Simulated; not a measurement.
## Run, SrLiSb

Input file of the program:

```yaml
crystal:
  lattice:
    - [7.853284, 0.0, 0.0]
    - [0.0, 4.638345, 0.0]
    - [0.0, 0.0, 8.258489]
  atoms:
    - { symbol: Sb, position: [0.27496, 0.25, 0.40622] }
    - { symbol: Sb, position: [0.22504, 0.75, 0.90622] }
    - { symbol: Sb, position: [0.77496, 0.25, 0.09378] }
    - { symbol: Sb, position: [0.72504, 0.75, 0.59378] }
    - { symbol: Sr, position: [0.00642, 0.25, 0.70636] }
    - { symbol: Sr, position: [0.49358, 0.75, 0.20636] }
    - { symbol: Sr, position: [0.50642, 0.25, 0.79364] }
    - { symbol: Sr, position: [0.99358, 0.75, 0.29364] }
    - { symbol: Li, position: [0.157, 0.25, 0.074] }
    - { symbol: Li, position: [0.343, 0.75, 0.574] }
    - { symbol: Li, position: [0.657, 0.25, 0.426] }
    - { symbol: Li, position: [0.843, 0.75, 0.926] }
  symmetry: { tolerance: 0.0003 }
kpoints:
  mp_grid: { grid: [4, 6, 3], shift: [0, 0, 0] }
  band_path:
    path:
      - [0.0, 0.0, 0.0]
      - [0.5, 0.0, 0.0]
      - [0.5, 0.5, 0.0]
      - [0.0, 0.5, 0.0]
      - [0.0, 0.0, 0.0]
      - [0.0, 0.0, 0.5]
      - [0.5, 0.0, 0.5]
      - [0.5, 0.5, 0.5]
      - [0.0, 0.5, 0.5]
    npoints: 6
magnetization:
  spin_polarized: false
scf:
  occupations: { method: fermi_dirac }
  lower_state_search: "off"
  max_iter: 200
hamiltonian:
  pseudopotentials: { kind: paw }
  xc: { exchange: { rpw86: 0.55, pbe: 0.45 }, correlation: lyp }
basis:
  ecutwfc: 420
  fft_grid_basis: typed
output:
  forces: true
  stress: true
  eigenvalues: true
  bader: true
  populations: true
  elf: true
  write_potential: true
  volumetric_format: npy
  dos:
    e_range: [-12, 8]
    de: 0.05
    projected: { site_lists: { Li: [Li], Sb: [Sb], Sr: [Sr] } }
checkpoint:
  read: saved_state
```

The run starts from an earlier solution of this cell. 

Excerpt of what it printed:

```
Pseudopotentials: kind: paw
Pseudopotential: Sb, paw, valence charge 15, recommended cutoff 420 eV (normal), Sb.paw
Pseudopotential: Sr, paw, valence charge 10, recommended cutoff 420 eV (normal), Sr.paw
Pseudopotential: Li, paw, valence charge 3, recommended cutoff 420 eV (normal), Li.paw
Functional definition: unnamed
  exchange = 0.45*pbe_x + 0.55*rpw86_x
  correlation = lyp_c
Crystal: 12 atoms, lattice volume = 300.826 Å³
Basis set: ecut = 420 eV, 5903 PW (Γ), exchange–correlation on 108×64×120 points (8 copies of the dense FFT grid, shifted against one another)
Bands: 68, of which v1, the nominal top of the filled ones, is band 56 counted from 1 (55 counted from 0)
Symmetry: 8 space group operations
Space group: Pnma (ITA 62), of the structure as read, at distance tolerance 2.0e-3 Å
k-points: 24 of 72
Initial density: read from a saved state, or passed on in memory by an earlier SCF of this step, an earlier step, the calling program or the single point that the run made first
Functional: x = 0.45 pbe(κ = 0.804, μ = 0.2195) + 0.55 rpw86, c = lyp
SCF iter   1: F=—  Δρ=3.50e-4  dr2=3.37e-4
SCF iter   2: F=—  Δρ=2.06e-4  dr2=1.24e-4
SCF iter   3: F=—  Δρ=3.77e-5  dr2=5.79e-6
SCF iter   4: F=—  Δρ=1.21e-5  dr2=5.13e-7
SCF iter   5: F=-41122.3043 eV  Δρ=3.17e-6  dr2=4.24e-8
Free energy (F): -41122.3043 eV
Harris-Foulkes:  -41122.3043 eV  (|F-HF|=4.91e-8)
Internal energy: -41122.3028 eV  (E = F + TS)
E sigma→0 (E₀):  -41122.3036 eV
Entropy (-TS):   -0.0016 eV (-0.133 meV/atom)
Fermi energy:    9.1380 eV
--- Forces (eV/Å), atoms counted from 1 ---
  atom   1  Sb     0.1075     0.0000    -0.0071
  atom   2  Sb    -0.1075     0.0000    -0.0071
  atom   3  Sb     0.1075     0.0000     0.0071
  atom   4  Sb    -0.1075     0.0000     0.0071
  atom   5  Sr    -0.0878     0.0000     0.0446
  atom   6  Sr     0.0878     0.0000     0.0446
  atom   7  Sr    -0.0878     0.0000    -0.0446
  atom   8  Sr     0.0878     0.0000    -0.0446
  atom   9  Li    -0.0104     0.0000     0.0349
  atom  10  Li     0.0104     0.0000     0.0349
  atom  11  Li    -0.0104     0.0000    -0.0349
  atom  12  Li     0.0104     0.0000    -0.0349
--- Stress (GPa, compression-positive) ---
        6.4883       0.0000       0.0000
        0.0000       7.4114       0.0000
        0.0000       0.0000       6.3310
  P = ⅓ Tr σ = 6.7436 GPa (67.436 kbar)
--- Löwdin populations: 12 sites ---
  site symbol       q [e]
     0     Sb     16.6879
     1     Sb     16.6879
     2     Sb     16.6879
     3     Sb     16.6879
     4     Sr      8.4530
     5     Sr      8.4530
     6     Sr      8.4530
     7     Sr      8.4530
     8     Li      2.4883
     9     Li      2.4883
    10     Li      2.4883
    11     Li      2.4883
  spilling = 0.0132 (of n_electrons = 112.0000)
--- Bader charges: 12 sites ---
  site symbol  charge [e]  shift [e]
     0     Sb     -2.0471     0.0005
     1     Sb     -2.0472     0.0005
     2     Sb     -2.0471     0.0005
     3     Sb     -2.0472     0.0005
     4     Sr      1.2401     0.0000
     5     Sr      1.2401     0.0000
     6     Sr      1.2401     0.0000
     7     Sr      1.2401     0.0000
     8     Li      0.8070     0.0005
     9     Li      0.8070     0.0005
    10     Li      0.8070     0.0005
    11     Li      0.8070     0.0005
```

Origin: a known structure type with other elements, at an estimated volume, so it need not be a known compound. Caveats: forces of this functional can be a tenth off on these datasets.

Cost: the run behind this (12 atoms in its input) needed 2.8 min of wall time on one thread (processor not recorded). The program was a development build.
